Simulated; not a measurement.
Screening candidate structures of AlN

Method: DFT PBE, scalar-relativistic, plane waves, PAW. The screen uses 420 eV, coarse Γ-centred meshes (up to 0.6 Å⁻¹ on the start cell), Gaussian smearing of 0.15 eV, tolerances of 0.08 eV/Å and 0.8 GPa and 16 steps at most, with the symmetry of each start kept. No spin polarisation. Energies are free energies per atom, good to about 0.1 eV/atom between metallic cells, end volumes are rough, and groups of ends are read at 0.1 Å.

The candidates are structure types from databases with the species swapped and random cells on Wyckoff sites, with guessed sizes.

| # | made from | sites | V start (Å³/atom) |
| --- | --- | --- | --- |
| 1 | CrN cell (R-3m) | Al 3a; N 3b | 10.5 |
| 2 | ZnO cell (F-43m) | Al 4a; N 4d | 13.5 |
| 3 | random sites (Amm2) | Al 8f; N 4d, 4d | 13.4 |
| 4 | random sites (C2/m) | Al 2d, 4f, 2a; N 8j | 15.9 |
| 5 | random sites (P-1) | Al 1f, 1a; N 1h, 1b | 12.8 |
| 6 | ZnAg cell (Cmmm) | Al 2a; N 2c | 11.7 |
| 7 | random sites (P6/mmm) | Al 1a; N 1b | 15.8 |
| 8 | random sites (P4/mmm) | Al 2e; N 2h | 14.9 |
| 9 | random sites (P-1) | Al 1d; N 1e | 14.4 |
| 10 | random sites (P4_3) | Al 4a; N 4a | 13.7 |
| 11 | random sites (P4mm) | Al 1b; N 1b | 12.7 |
| 12 | HfN cell (Fm-3m) | Al 4a; N 4b | 10.5 |
| 13 | SnO cell (P4/nmm) | Al 2c; N 2a | 12.2 |
| 14 | MnPt cell (P4/mmm) | Al 1a; N 1d | 13.1 |
| 15 | random sites (Imm2) | Al 2a; N 2a | 15.9 |
| 16 | CdSe cell (F-43m) | Al 4a; N 4c | 14.3 |
| 17 | KCl cell (Fm-3m) | Al 4b; N 4a | 12.5 |
| 18 | random sites (P4mm) | Al 2c; N 1b, 1a | 15.3 |
| 19 | random sites (R3m) | Al 3a, 3a; N 3a, 3a | 14.4 |
| 20 | LiZn cell (Fd-3m) | Al 8a; N 8b | 15.1 |
| 21 | HgF cell (I4/mmm) | Al 4e; N 4e | 12.2 |
| 22 | random sites (Cmmm) | Al 2c; N 2d | 13.0 |
| 23 | random sites (Pmm2) | Al 1c; N 1c | 12.9 |
| 24 | random sites (Immm) | Al 2b, 2a; N 4i | 14.6 |
| 25 | SbRh cell (Pnma) | Al 4c; N 4c | 10.8 |
| 26 | random sites (P4/mmm) | Al 1b; N 1a | 12.7 |
| 27 | random sites (R-3m) | Al 3b; N 3a | 13.1 |
| 28 | random sites (I4/mmm) | Al 2a; N 2b | 12.5 |
| 29 | random sites (Pm-3m) | Al 1a; N 1b | 15.3 |

Problem. What does the screen give?

Solution. The lowest end has space group F-43m (No. 216) and 10.7 Å³/atom; candidates 2 and 16 both fall into it. The lowest start before relaxing, candidate 2, is one of them.

```
 #  E start (eV/atom)  E end (eV/atom)  end group  V end (Å³/atom)       finished  same end as
 2               0.31             0.00      F-43m             10.7            yes            -
16               0.46             0.00      F-43m             10.7            yes            2
25               1.34             0.15      Fm-3m              8.4  stopped early            -
17               0.95             0.15      Fm-3m              8.4            yes           25
15               1.51             0.15      Fm-3m              8.4            yes           25
 1               0.49             0.15      Fm-3m              8.4            yes           25
28               1.12             0.15      Fm-3m              8.4            yes           25
12               0.43             0.15      Fm-3m              8.5            yes           25
 9               1.79             0.15      Fm-3m              8.4  stopped early           25
10               2.88             0.40       P4_3             11.9            yes            -
21               2.04             0.42     I4/mmm             12.5            yes            -
18               2.59             0.53     P4/nmm             12.8            yes            -
13               1.65             0.69     P4/mmm             16.6            yes            -
22               0.91             0.70     P4/mmm             15.8            yes           13
 6               3.02             0.74       Cmmm             11.2  stopped early            -
 5               3.58             0.99       P2/m              9.5  stopped early            -
27               1.91             1.35       R-3m             10.8            yes            -
24               4.68             1.36       Immm             13.0  stopped early            -
 8               1.82             1.46     P4/mmm             11.5            yes            -
 3               2.37             1.50       Pmmm             12.1            yes            -
 4               3.26             1.56       C2/m             17.0  stopped early            -
14               2.63             1.74      Pm-3m              8.9            yes            -
29               2.77             1.75      Pm-3m              8.9            yes           14
11               2.43             1.83     P4/mmm             26.5  stopped early            -
 7               3.35             1.86     P6/mmm             20.8  stopped early            -
26               2.90             1.87     P4/mmm             21.8  stopped early            -
23               4.73             1.88       Pmmm             22.5  stopped early            -
19               3.23             2.01        R3m             17.6            yes            -
20               3.33             3.04      Fd-3m             11.3            yes            -
```

Energies count from the lowest end; groups are read at 0.1 Å. Cells stopped early, at the step cap or the time limit, are upper bounds. Ends are matched loosely, so a merged end can be a slightly distorted copy, and ends listed apart can be strained forms of one structure.

Weakly bound directions are ill-defined at this level, which has no dispersion term (I4/mmm, P4/nmm), and this can change margins and order among such cells. The runs shown took about 6.1 CPU minutes on Arm Neoverse V1, a shared host. Some types were kept out of the candidates beforehand, so the set may lack a known form.
